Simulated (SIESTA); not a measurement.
HfC:

```xyz
4
Lattice="3.8907 0.0000 0.0000 -1.9453 3.3694 0.0000 0.0000 0.0000 6.3373" Properties=species:S:1:pos:R:3 pbc="T T T"
Hf    0.0000    2.2463    0.0000
Hf    1.9453    1.1231    3.1687
C     0.0000    2.2463    2.3448
C     1.9453    1.1231    5.5135
```

The cell was built by a generator and needn't be a form met in nature.

```yaml
Program: SIESTA 5.4.2
Task: relaxation of cell and atoms
Functional: PBEsol
Potentials_or_basis: PseudoDojo 0.4 standard (PBEsol files)
Basis: SZ (energy shift 0.01 Ry)
Grid_cutoff: 1200 Ry
Energy_shift: 0.01 Ry
k_mesh: 6 × 6 × 3
Occupations: fermi-dirac, width 0.05 eV
Spin: no spin polarisation
```

At the start: pressure -38.1 GPa; volume 20.77 Å³/atom.

Question: How do energy, volume and symmetry change on relaxing?

Answer: Over 28 steps the energy falls by 1297.1 meV/atom and the volume is 13.85 Å³/atom (-33.3 %); space group P6_3mc (No. 186, to 0.05 Å).

Step by step:
| step | energy change (eV) | largest force (eV/Å) | pressure (GPa) | volume (Å³) |
| --- | --- | --- | --- | --- |
| 1 | 0.0000 | 0.5444 | -38.13 | 83.08 |
| 2 | -0.9536 | 0.4526 | -36.41 | 79.09 |
| 3 | -1.5779 | 1.9715 | 74.54 | 47.27 |
| 4 | -0.9381 | 2.1829 | 87.41 | 46.07 |
| 5 | -3.4784 | 0.0422 | 31.38 | 52.36 |
| 6 | -3.4631 | 0.6175 | 30.64 | 52.53 |
| 7 | -3.4989 | 0.5257 | 29.84 | 52.64 |
| 8 | -3.4761 | 0.5471 | 30.43 | 52.55 |
| 9 | -3.7132 | 0.1359 | 17.13 | 54.93 |
| 10 | -3.6728 | 0.8041 | 6.52 | 57.06 |
| 11 | -3.7944 | 0.8254 | 6.95 | 57.04 |
| 12 | -4.2015 | 1.0377 | -0.74 | 58.32 |
| 13 | -3.6629 | 1.1428 | 15.95 | 55.45 |
| 14 | -4.8824 | 0.1916 | -11.21 | 58.40 |
| 15 | -4.5641 | 0.1990 | -4.27 | 57.70 |
| 16 | -4.8953 | 0.3826 | -6.14 | 57.42 |
| 17 | -4.9129 | 0.1948 | -4.67 | 56.96 |
| 18 | -5.0987 | 0.1584 | -4.14 | 56.44 |
| 19 | -5.1146 | 0.0509 | 1.68 | 55.31 |
| 20 | -5.0305 | 0.2091 | -3.09 | 56.31 |
| 21 | -5.1394 | 0.0794 | 2.16 | 55.10 |
| 22 | -5.1783 | 0.0260 | -1.59 | 55.70 |
| 23 | -5.1811 | 0.0114 | -1.87 | 55.78 |
| 24 | -5.1866 | 0.0245 | -1.02 | 55.59 |
| 25 | -5.1864 | 0.0577 | 0.25 | 55.34 |
| 26 | -5.1883 | 0.0218 | 0.04 | 55.38 |
| 27 | -5.1886 | 0.0147 | -0.28 | 55.45 |
| 28 | -5.1886 | 0.0053 | 0.00 | 55.39 |

Final structure:
```xyz
4
Lattice="3.7482 0.0000 0.0000 -1.8741 3.2460 0.0000 0.0000 0.0000 4.5528" Properties=species:S:1:pos:R:3 pbc="T T T"
Hf    0.0000    2.1640   -0.2636
Hf    1.8741    1.0820    2.0128
C     0.0000    2.1640    1.9462
C     1.8741    1.0820    4.2226
```

Caveat: the basis has no polarisation orbitals; short orbitals over semicore shells can move pressures by several GPa; the volume moved by over 15 %; the basis of atomic orbitals isn't converged, which shifts pressures, moduli and gaps.

Time and hardware: the PBEsol cell relaxation behind this (4 atoms in its input) needed 12 min of wall time on one thread of Intel Xeon at 2.6 GHz (Ice Lake). The command was `siesta < HfC.fdf > HfC.out 2>&1`. The host was shared with other jobs.
